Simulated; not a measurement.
All numbers below come from an electronic-structure code, DFT PBE, scalar-relativistic, plane waves, PAW. All cells share a 420 eV cutoff and Γ-centred k meshes spaced about 0.3 Å⁻¹ or finer (0.25 for metals, 2π included). Collinear spin where magnetic atoms keep a moment.

All energies are static (0 K, no zero-point motion).

Compare these two cells of InRuF4, each relaxed at this level.

1. (ferromagnetic moments up to 0.6 μB)

```xyz
12
Lattice="-2.7098 2.7098 6.7113 2.7098 -2.7098 6.7113 2.7098 2.7098 -6.7113" Properties=species:S:1:pos:R:3 pbc="T T T"
In    2.7098    0.0000    3.3557
In    0.0000    2.7098    3.3557
Ru    0.0000    0.0000    6.7113
Ru    0.0000    0.0000    0.0000
F     0.0000    0.0000    4.7216
F     0.0000    0.0000    8.7011
F     0.9179    3.6277    0.0000
F     0.0000    0.0000   11.4329
F     0.0000    0.0000    1.9897
F     1.7919   -0.9179    6.7113
F     1.7919    0.9179    0.0000
F     0.9179    1.7919    6.7113
```

2. (ferromagnetic moments up to 0.7 μB)

```xyz
6
Lattice="3.9844 0.0000 0.0000 0.0000 3.9844 0.0000 0.0000 0.0000 6.6906" Properties=species:S:1:pos:R:3 pbc="T T T"
In    1.9922    1.9922    3.3453
Ru    0.0000    0.0000    0.0000
F     0.0000    0.0000    1.9971
F     0.0000    0.0000    4.6935
F     0.0000    1.9922    0.0000
F     1.9922    0.0000    0.0000
```

Task: Which would you expect to be lower, and how large is the difference?

Result: Cell 1 is lower, by 53 meV/atom. Cell 1 has space group I4/mcm (No. 140), 16.4 Å³/atom and no gap on its mesh; cell 2 has space group P4/mmm (No. 123), 17.7 Å³/atom and no gap. Counting F atoms around In and Ru (those within 1.25 times the shortest such distance or 1.15 times the sum of covalent radii, 1.27 where that leaves under three; a plus sign parts nearer from farther groups; the shortest distance is added where it exceeds 1.18 times the sum of covalent radii), cell 1 has In 8+4 from 3.0 Å, Ru 6 and cell 2 has In 8+8 from 3.1 Å, Ru 6. Both come from trial cells of a structure search.

No dispersion correction is applied, so the spacing and binding between layers, chains or molecules are poorly described (I4/mcm, P4/mmm), and this can change margins and order among such cells. The magnetic state reached may not be the lowest. Cells relaxed within their symmetry can be saddle points. Some candidate types were left out of the draw beforehand, so a known form may be missing.

Of two of the runs behind this (PBE cell relaxation; inputs of 6 to 12 atoms), the shorter took 7.5 min of wall time and the longer 16 min, on one thread of Arm Neoverse N1. Launch command: `dft run input.yaml --threads 1 --pin off --max-ram 2560MiB --backend cpu --events-out ev --progress --plain --runs-dir out`. The hosts were shared, and the program was a development build.
